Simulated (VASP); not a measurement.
# C: electric field gradients with LDA

The system is C.

```xyz
1
Lattice="0.0000 1.5633 1.5633 1.5633 0.0000 1.5633 1.5633 1.5633 0.0000" Properties=species:S:1:pos:R:3 pbc="T T T"
C     0.0000    0.0000    0.0000
```

This isn't the form of C at room conditions, which is graphite.

The cell isn't the ideal one: functional lda, volume scaled by 1.04, PAW files.

| Property | Result |
| --- | --- |
| Program | VASP 6.6.1 |
| Task | electric field gradients |
| Functional | LDA |
| Potentials or basis | VASP PAW LDA potentials, release 64 (C) |
| Cutoff | 520 eV |
| k mesh | 16 × 16 × 16 |
| Occupations | fermi-dirac, width 0.03 eV |
| Spin | no spin polarisation |
| Dipole correction | no |
| Further INCAR settings | ALGO = Normal; EDIFF = 1e-08; NBANDS = 8 |

```
Pressure               : -15.3 GPa
Band gap on the k mesh : none (metal or under the smearing width)
```

Levels at points of the mesh, in eV from the Fermi level:
```csv
k point,band 1,band 2,band 3,band 4,band 5,band 6,band 7
"(0.00, 0.00, 0.00)",-18.09,7.49,7.49,7.49,29.41,29.41,29.41
"(0.50, 0.00, 0.00)",-9.14,-8.26,5.88,5.88,23.90,26.91,26.91
"(0.50, 0.50, 0.00)",-6.46,-5.41,2.11,2.11,14.41,16.11,35.67
```

Electric field gradients, principal values (V/Å²):
```
atom    Vxx    Vyy    Vzz
 1 C  0.000  0.000  0.000
```

It took 4.9 s on 1 thread of Intel(R) Xeon(R) Platinum 8488C (Sapphire Rapids), with other jobs on the host, peak memory 0.1 GiB.

Caveat: so large a pressure means that the cell lies far from this level's equilibrium, or that cutoff or potentials fall short.
